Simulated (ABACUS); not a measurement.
# TaSe2 in ABACUS: notebook, part 2 of 2

ABACUS 3.10.1.

### Step 4. Single point, PBEsol

Contents of INPUT:

```
INPUT_PARAMETERS
suffix              TaSe2
calculation         scf
basis_type          pw
pseudo_dir          ./
symmetry            1
dft_functional      pbesol
ecutwfc             87
pseudo_rcut         7
nspin               1
nbands              24
ks_solver           dav
smearing_method     fd
smearing_sigma      0.00367493
scf_thr             1e-08
scf_nmax            100
mixing_type         broyden
mixing_beta         0.3
cal_force           1
mixing_ndim         12
efield_flag         1
dip_cor_flag        1
efield_dir          2
efield_pos_max      0.97
efield_pos_dec      0.06
efield_amp          0
kpar                4
```

Contents of STRU:

```
ATOMIC_SPECIES
Ta 180.9479 Ta_ONCV_PBE-1.2.upf
Se 78.9710 Se_ONCV_PBE-1.2.upf

LATTICE_CONSTANT
1.8897261246

LATTICE_VECTORS
3.4717300000 0.0000000000 0.0000000000
-1.7358600000 3.0066000000 0.0000000000
0.0000000000 0.0000000000 30.3361900000

ATOMIC_POSITIONS
Direct

Ta
0.0
1
0.6666700000 0.3333300000 0.3006100000 1 1 1

Se
0.0
2
0.3333300000 0.6666700000 0.3558400000 1 1 1
0.3333300000 0.6666700000 0.2453700000 1 1 1
```

Contents of KPT:

```
K_POINTS
0
Gamma
9 9 1 0 0 0
```

Potentials or basis: SG15 ONCV 1.2 PBE, plane waves.

On the command line:

```sh
> OMP_NUM_THREADS=1 mpirun -np 4 abacus > log
```

running log:

```text
ABACUS v3.10.1

               Atomic-orbital Based Ab-initio Computation at UStc

 ------------------------------------------------------------------------------------

 READING GENERAL INFORMATION
                           global_out_dir = OUT.TaSe2/
                           global_in_card = INPUT
                               pseudo_dir = ./
                              orbital_dir =
                                    DSIZE = 4
                                    GSIZE = 1

 READING UNITCELL INFORMATION
                                    ntype = 2
                  lattice constant (Bohr) = 1.88973
              lattice constant (Angstrom) = 1

 READING ATOM TYPE 1
                               atom label = Ta
                      L=0, number of zeta = 1
                      L=1, number of zeta = 1
                      L=2, number of zeta = 1
             number of atom for this type = 1

 READING ATOM TYPE 2
                               atom label = Se
                      L=0, number of zeta = 1
                      L=1, number of zeta = 1
                      L=2, number of zeta = 1
             number of atom for this type = 2

                        TOTAL ATOM NUMBER = 3
DIRECT COORDINATES
    atom                   x                   y                   z     mag                  vx                  vy                  vz
taud_Ta1            0.6666700000        0.3333300000        0.3006100000  0.0000        0.0000000000        0.0000000000        0.0000000000
taud_Se1            0.3333300000        0.6666700000        0.3558400000  0.0000        0.0000000000        0.0000000000        0.0000000000
taud_Se2            0.3333300000        0.6666700000        0.2453700000  0.0000        0.0000000000        0.0000000000        0.0000000000

                          Volume (Bohr^3) = 2136.88
                             Volume (A^3) = 316.652

 Lattice vectors: (Cartesian coordinate: in unit of a_0)
             +3.47173                  +0                  +0
             -1.73586             +3.0066                  +0
                   +0                  +0            +30.3362
 Reciprocal vectors: (Cartesian coordinate: in unit of 2 pi/a_0)
            +0.288041             +0.1663                  -0
                   -0           +0.332602                  -0
                   +0                  -0          +0.0329639
 The esolver type has been set to : ksdft_pw

                PAO radial cut off (Bohr) = 7

 Read in pseudopotential file is Ta_ONCV_PBE-1.2.upf
                     pseudopotential type = NC
          exchange-correlation functional = PBE
                 nonlocal core correction = 0
                        valence electrons = 27
                                     lmax = 3
                           number of zeta = 0
                     number of projectors = 8
                           L of projector = 0
                           L of projector = 0
                           L of projector = 1
                           L of projector = 1
                           L of projector = 2
                           L of projector = 2
                           L of projector = 3
                           L of projector = 3
 XC functional updated to : pbesol
          exchange-correlation functional = PBESOL
                PAO radial cut off (Bohr) = 7

 Read in pseudopotential file is Se_ONCV_PBE-1.2.upf
                     pseudopotential type = NC
          exchange-correlation functional = PBE
                 nonlocal core correction = 0
                        valence electrons = 6
                                     lmax = 2
                           number of zeta = 0
                     number of projectors = 6
                           L of projector = 0
                           L of projector = 0
                           L of projector = 1
                           L of projector = 1
[... 36 lines left out ...]
        1           1039         234527
 --------------- sum -------------------
        1           1039         234527
                            number of |g| = 58808
                                  max |g| = 31.4779
                                  min |g| = 0

----------- Double Check Mixing Parameters Begin ------------
mixing_type: broyden
mixing_beta: 0.3
mixing_gg0: 1
mixing_gg0_min: 0.1
mixing_ndim: 12
----------- Double Check Mixing Parameters End ------------

 SETUP K-POINTS
                                    nspin = 1
                   Input type of k points = Monkhorst-Pack(Gamma)
                                   nkstot = 81
                               nkstot_ibz = 41
K-POINTS REDUCTION ACCORDING TO SYMMETRY
     IBZ    DIRECT_X    DIRECT_Y    DIRECT_Z  WEIGHT  ibz2bz
       1  0.00000000  0.00000000  0.00000000  0.0123       0
       2  0.11111111  0.00000000  0.00000000  0.0247       1
       3  0.22222222  0.00000000  0.00000000  0.0247       2
       4  0.33333333  0.00000000  0.00000000  0.0247       3
       5  0.44444444  0.00000000  0.00000000  0.0247       4
       6  0.00000000  0.11111111  0.00000000  0.0247       9
[... 22 lines left out ...]
      29  0.44444444 -0.33333333  0.00000000  0.0247      32
      30 -0.33333333  0.33333333  0.00000000  0.0247      33
[... 11 further k points ...]

                               nkstot now = 41
[... K-POINTS DIRECT COORDINATES: 41 rows ...]

           k-point number in this process = 11
       minimum distributed K point number = 10

[... K-POINTS CARTESIAN COORDINATES: 11 rows ...]

[... K-POINTS DIRECT COORDINATES: 11 rows ...]

 SETUP PLANE WAVES FOR WAVE FUNCTIONS
     energy cutoff for wavefunc (unit:Ry) = 87
              fft grid for wave functions = [ 40, 40, 360 ]
                    number of plane waves = 35011
                         number of sticks = 295

 PARALLEL PW FOR WAVE FUNCTIONS
     PROC   COLUMNS(POT)             PW
        1            295          35011
 --------------- sum -------------------
        1            295          35011

 SETUP NONLOCAL PSEUDOPOTENTIALS IN PLANE WAVE BASIS
 Ta non-local projectors:
 projector 1 L=0
 projector 2 L=0
 projector 3 L=1
 projector 4 L=1
 projector 5 L=2
 projector 6 L=2
 projector 7 L=3
 projector 8 L=3
 Se non-local projectors:
 projector 1 L=0
 projector 2 L=0
 projector 3 L=1
 projector 4 L=1
 projector 5 L=2
 projector 6 L=2
      TOTAL NUMBER OF NONLOCAL PROJECTORS = 68

 Init Non-Local PseudoPotential table :
 Init Non-Local-Pseudopotential done.

                                     npwx = 29326

 -------------------------------------------
 SELF-CONSISTENT
 -------------------------------------------

                                 init_chg = atomic

 Adding external electric field:
         Computed dipole along efield_dir = 2
                   Elec. dipole (Ry a.u.) = -2.62157
                     Ion dipole (Ry a.u.) = -2.62157
                   Total dipole (Ry a.u.) = -5.01855e-09
                 Potential amplitute (Ry) = 5.40874e-07
                      Total length (Bohr) = 53.8875

 PW ALGORITHM --------------- ION=   1  ELEC=   1--------------------------------

 Notice: Threshold on eigenvalues was too large.
 hsover_error=0.39 > DRHO=0.222455
 Origin diag ethr = 0.01
 New diag ethr = 0.000570397

 Adding external electric field:
         Computed dipole along efield_dir = 2
                   Elec. dipole (Ry a.u.) = -2.6216
                     Ion dipole (Ry a.u.) = -2.62157
                   Total dipole (Ry a.u.) = 2.93247e-05
                 Potential amplitute (Ry) = -0.00316047
                      Total length (Bohr) = 53.8875
[... 261 lines left out ...]
 Density error is 1.81690353086e-09
                          Error Threshold = 4.17438698376e-11
----------------------------------------------------------
     Energy           Rydberg                 eV
----------------------------------------------------------
 E_KohnSham     -534.1651083466      -7267.6891463008
 E_KS(sigma->0) -534.1642563934      -7267.6775548836
 E_Harris       -534.1651999745      -7267.6903929621
 E_band         -56.5580211779       -769.5113556237
 E_one_elec     -4042.0566821608     -54995.0025163613
 E_Hartree      2024.3462228362      27542.6433553497
 E_xc           -48.2844009859       -656.9429779250
 E_Ewald        1531.8314558702      20841.6361754701
 E_entropy(-TS) -0.0017039063        -0.0231828343
 E_descf        0.0000000000         0.0000000000
 E_exx          0.0000000000         0.0000000000
 E_efield       0.0000000000         0.0000000000
 E_Fermi        -0.1246013779        -1.6952887183
----------------------------------------------------------

 charge density convergence is achieved
 final etot is -7267.6891463 eV
 EFERMI = -1.6952887183 eV

 STATE ENERGY(eV) AND OCCUPATIONS    NSPIN == 1
 1/11 kpoint (Cartesian) = 0.0000 0.0000 0.0000 (29247 pws)
       1       -69.8661      0.0246914
       2       -36.2197      0.0246914
       3       -36.1514      0.0246914
       4       -36.1514      0.0246914
       5       -21.3895      0.0246914
       6       -21.3663      0.0246914
[... 146 lines left out ...]
      23        1.46745    1.66853e-29
      24        1.82641    1.27206e-32

[... levels at 5 further k points ...]

Atomic forces are not shifted if gate_flag or efield_flag == true!

------------------------------------------------------------------------------------------
 TOTAL-FORCE (eV/Angstrom)
------------------------------------------------------------------------------------------
                       Ta1        -0.0004656368         0.0001640919        -0.0060670534
                       Se1         0.0002067609        -0.0001266643        -0.2639541319
                       Se2         0.0002083474        -0.0001276395         0.2661204794
------------------------------------------------------------------------------------------

 --------------------------------------------
 !FINAL_ETOT_IS -7267.6891463007605125 eV
 --------------------------------------------
```

Run time: 4.7 min. Hardware: 4 MPI ranks of Intel Xeon Platinum 8488C (Sapphire Rapids), shared host; peak memory 2.2 GiB.

What came out:

| Property | Result |
| --- | --- |
| Free energy | -7267.6891 eV |
| Largest force | 0.266 eV/Å |
| Band gap on the k mesh | none (metal or under the smearing width) |

Forces in eV/Å, atoms in the order of the input:
```
Ta   0.000  0.000 -0.006
Se   0.000  0.000 -0.264
Se   0.000  0.000  0.266
```

Caveat: the potentials were made for another functional, which shifts forces and pressure.

### Step 5. Single point, BLYP

INPUT: that of step 4 with these lines changed.

```diff
@@ -6,3 +6,3 @@
 symmetry            1
-dft_functional      pbesol
+dft_functional      GGA_X_B88+GGA_C_LYP
 ecutwfc             87
```

STRU is that of step 4.

KPT is that of step 4.

On the command line:

```sh
> OMP_NUM_THREADS=1 mpirun -np 4 abacus > log
```

It took 4 min on 4 MPI ranks of Intel Xeon Platinum 8488C (Sapphire Rapids), shared host; peak memory 2.3 GiB.

Results (log left out):

```yaml
Free_energy: -7265.7916 eV
Largest_force: 0.208 eV/Å
Band_gap_on_the_k_mesh: none (metal or under the smearing width)
```

Forces in eV/Å, atoms in the order of the input:
```
Ta   0.000  0.000 -0.003
Se   0.000  0.000  0.208
Se   0.000  0.000 -0.206
```

Levels at points of the mesh, in eV from the Fermi level:
```
           k point  band 17  band 18  band 19  band 20  band 21  band 22  band 23  band 24
(0.00, 0.00, 0.00)    -1.56    -0.92    -0.92     0.66     3.14     3.14     3.21     3.21
```

Caveat: the potentials were made for another functional, which shifts forces and pressure.

### Step 6. Single point, AM05

INPUT: that of step 5 with these lines changed.

```diff
@@ -6,3 +6,3 @@
 symmetry            1
-dft_functional      GGA_X_B88+GGA_C_LYP
+dft_functional      GGA_X_AM05+GGA_C_AM05
 ecutwfc             87
```

STRU is that of step 5.

KPT is that of step 5.

Potentials or basis: SG15 ONCV 1.2 PBE, plane waves.

On the command line:

```sh
> OMP_NUM_THREADS=1 mpirun -np 4 abacus > log
```

Wall time 4.5 min (4 MPI ranks of Intel Xeon Platinum 8488C (Sapphire Rapids), shared host); peak memory 2.3 GiB.

The run converged. Its results:

```yaml
Free_energy: -7265.0064 eV
Largest_force: 0.282 eV/Å
Band_gap_on_the_k_mesh: none (metal or under the smearing width)
```

Forces in eV/Å, atoms in the order of the input:
```
Ta   0.000  0.000  0.000
Se   0.000  0.000 -0.278
Se   0.000  0.000  0.282
```

Levels at points of the mesh, in eV from the Fermi level:
```csv
k point,band 15,band 16,band 17,band 18,band 19,band 20,band 21,band 22,band 23,band 24
"(0.00, 0.00, 0.00)",-1.91,-1.91,-1.52,-0.83,-0.83,0.69,3.20,3.20,3.32,3.32
```

Caveat: the potentials were made for another functional, which shifts forces and pressure.

### Step 7. The runs side by side

| level | gap on the mesh (eV) | largest force (eV/Å) |
| --- | --- | --- |
| LDA | none | 0.61 |
| PBE | none | 0.02 |
| PBEsol | none | 0.27 |
| BLYP | none | 0.21 |
| AM05 | none | 0.28 |

Alike in all rows: task single point; potentials or basis SG15 ONCV 1.2 PBE, plane waves; no spin polarisation; cell as given; k mesh 9 × 9 × 1; cutoff (eV) 1184; smearing fermi-dirac 0.05 eV.

Every run on the cell as given and a fine mesh finds a metal.

Caveats: the potentials were made for another functional, which shifts forces and pressure (some runs).

Absolute energies hang on the potentials; compare differences alone.
